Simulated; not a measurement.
Na2H2Pt: reading a single point

```
CELL_PARAMETERS angstrom
0.00015 3.05009 -0.00235
4.44230 0.00021 -0.00659
2.22812 1.52877 -4.70658
ATOMIC_POSITIONS crystal
Na 0.31465 0.29379 0.34975
Na 0.64744 0.67227 0.64083
H 0.46457 0.82627 0.24624
H 0.65556 0.21176 0.70665
Pt 0.07988 0.00197 0.99467
```

The numbers come from plane-wave PAW DFT: PBEsol, no spin polarisation, 420 eV, 6×5×4 (shifted by 0, 0.5, 0.5 steps) k points, cold occupations (width 0.0781 eV). Nothing was relaxed.

(1) Give the Bader charges.

(2) Which atom feels the largest force, and which way?

(3) What happens at the Fermi level?

(4) What do density and ELF say about some of the short contacts?

(5) What is the formation energy?

Origin: a cell with some sites substituted, so it need not be a known compound. Caveats: the k mesh is coarse if the cell is a metal; atoms or cell far from equilibrium.

Results:

(1) Bader charges in e: Na +0.74, H -0.36 to -0.30, Pt -0.82. In the mean Na gives up most and Pt takes most.

(2) The largest is on H4: 1.67 eV/Å, components (-1.00, -0.46, -1.25). It makes 36° with the line to a nearest neighbour, Pt5 at 1.91 Å, pointing towards it.

(3) It is a metal, with about 1.2 states/eV a cell as the mean within 0.25 eV of the Fermi level, mostly Pt d (31 %), Na s (24 %) and Pt s (20 %).

(4) H–Pt at 1.91 Å: least valence density 0.54 e/Å³ and ELF 0.41 there. Na–H at 1.93 Å: least valence density 0.18 e/Å³ and ELF 0.06 there. Both are smooth PAW fields, read partly inside the augmentation spheres.

(5) -0.06 eV an atom against the elements' usual phases (free molecules for gases, crystals otherwise, with no correction for O₂ or N₂), so it is bound against them; other compounds may still compete. Relaxing would lower it.

The run behind this (5 atoms in its input) took 43 s of wall time on 2 threads (processor not recorded). The program was a development build.
